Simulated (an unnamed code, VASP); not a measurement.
# One calculation of In, two programs

The input INCAR:

```
PREC     = Accurate       # precision mode
ENCUT    = 600            # plane-wave cutoff, eV
EDIFF    = 1E-7           # SCF threshold, eV
ISMEAR   = -1             # smearing method
SIGMA    = 0.1            # smearing width, eV
LREAL    = False          # projectors in reciprocal space
LASPH    = True           # aspherical terms in the spheres
NELM     = 100            # most SCF steps
ALGO     = Normal         # electronic algorithm
ISIF     = 3              # what is computed and relaxed
LWAVE    = False          # write WAVECAR
LCHARG   = False          # write CHGCAR
GGA      = PS             # functional
IBRION   = 2              # ionic algorithm
NSW      = 80             # ionic steps
EDIFFG   = -0.01          # ionic threshold
```

The input KPOINTS:

```
regular mesh
0
Gamma
  10 10 10
```

File POSCAR:

```
In
1.0
    3.0450626401      0.0000000000      0.0000000000
    0.0000000000      3.0450626401      0.0000000000
    0.0000000000      0.0000000000      3.0450626401
In
1
Direct
    0.0000000000      0.0000000000      0.0000000000
```

Input for the unnamed code:

```yaml
crystal:
  lattice:
    - [3.0450626401, 0.0, 0.0]
    - [0.0, 3.0450626401, 0.0]
    - [0.0, 0.0, 3.0450626401]
  atoms:
    - { symbol: In, position: [0.0, 0.0, 0.0] }
hamiltonian:
  xc: pbesol
  pseudopotentials:
    kind: paw
    paw:
      In: "pseudopotentials/In.paw"
basis:
  ecutwfc: 420
  fft_grid_basis: typed
kpoints:
  mp_grid: { grid: [10, 10, 10], shift: [0, 0, 0] }
magnetization:
  spin_polarized: false
scf:
  occupations: { method: fermi_dirac, width: 0.1 }
relax:
  max_steps: 60
  f_tol: 0.01
  cell: {}
```

The cell was built by a generator and needn't be a form met in nature.

Alike in both runs: task relaxation of cell and atoms; functional PBEsol; k mesh 10 × 10 × 10; occupations fermi-dirac, width 0.1 eV; no spin polarisation.

```csv
,VASP,unnamed code
version,VASP 6.6.1,unnamed code
potentials or method,"VASP PAW PBE potentials, release 64 (In_d)","plane waves (420 eV) with PAW, scalar-relativistic"
plane-wave cutoff (eV),600,420
valence electrons in the cell,13,13
```

```tsv
	VASP	unnamed code	unnamed code less VASP
relaxed volume (Å³/atom)	27.44	27.39	-0.053
relaxed cell length with the largest relative difference (Å)	3.016	3.014	-0.0019
energy change over the relaxation (meV/atom)	-3	-3	-0.2
```

The unnamed code warned: «pseudo_functional_mismatch».

Caveats: the PAW data sets were made with another functional, which shifts forces and pressure a little (VASP).

Time and hardware:

- unnamed code: 1.9 s of wall time on 2 threads of an Arm Neoverse V2.

Each run was timed once on a shared host, so it is rough. The unnamed code's time covers its whole relaxation, of 4 steps. The unnamed code was a development build.
